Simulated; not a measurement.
AgSbTe$_{2}$ from its elements: all-electron against pseudopotential results

```
CELL_PARAMETERS angstrom
2.16872 1.25211 6.96381
-2.16872 1.25211 6.96381
0.00000 -2.50422 6.96381
ATOMIC_POSITIONS crystal
Ag 0.50000 0.50000 0.50000
Sb 0.00000 0.00000 0.00000
Te 0.24638 0.24638 0.24638
Te 0.75362 0.75362 0.75362
```

The cell comes from a relaxation on PAW files under the same functional, begun from a database entry that needn't be the ground state.

Computed with an electronic-structure code; functional r²SCAN, scalar-relativistic. Settings: a Γ-centred 10×10×10 k mesh, Fermi–Dirac smearing of 0.05 eV, no spin polarisation. Methods: LAPW: all electrons, basis error target 0.5 meV/atom; PAW: frozen-core files, cutoff 500 eV; crystal datasets: all electrons, by PAW datasets that the program makes for each cell.

The elements are taken as Ag fcc, Sb A7, Te trigonal Te, each relaxed on PAW files under the same functional and computed by the same method as the compound; zero-point and thermal terms are left out. The functional lacks long-range dispersion, which matters for the layered or molecular reference states.

Spin–orbit coupling is left out, which matters for the heavy atoms. The PAW files were made under PBE.

**Question.** What is the formation energy by LAPW, and how far do the other methods lie from it?

**Answer.** -0.096 eV/atom; PAW -1.0 meV/atom; crystal datasets 0.0 meV/atom. The compound is bound against these elements; other compounds of the system weren't compared.

**Question.** Give the LAPW value for one formula unit in kJ/mol.

**Answer.** -0.096 eV/atom × 4 atoms × 96.485 kJ/(mol·eV) = -37.1 kJ/mol, at zero temperature and without zero-point motion.

Run times: 3 timed runs behind this (inputs of 4 atoms) took 47 s to 2.4 min of wall time each, on one thread of Intel Xeon Platinum 8488C (Sapphire Rapids). Launch command: `dft run input.yaml --threads 1 --pin off --max-ram 3072MiB --backend cpu --events-out ev --progress --plain --runs-dir out`. The hosts were shared, and the program was a development build.
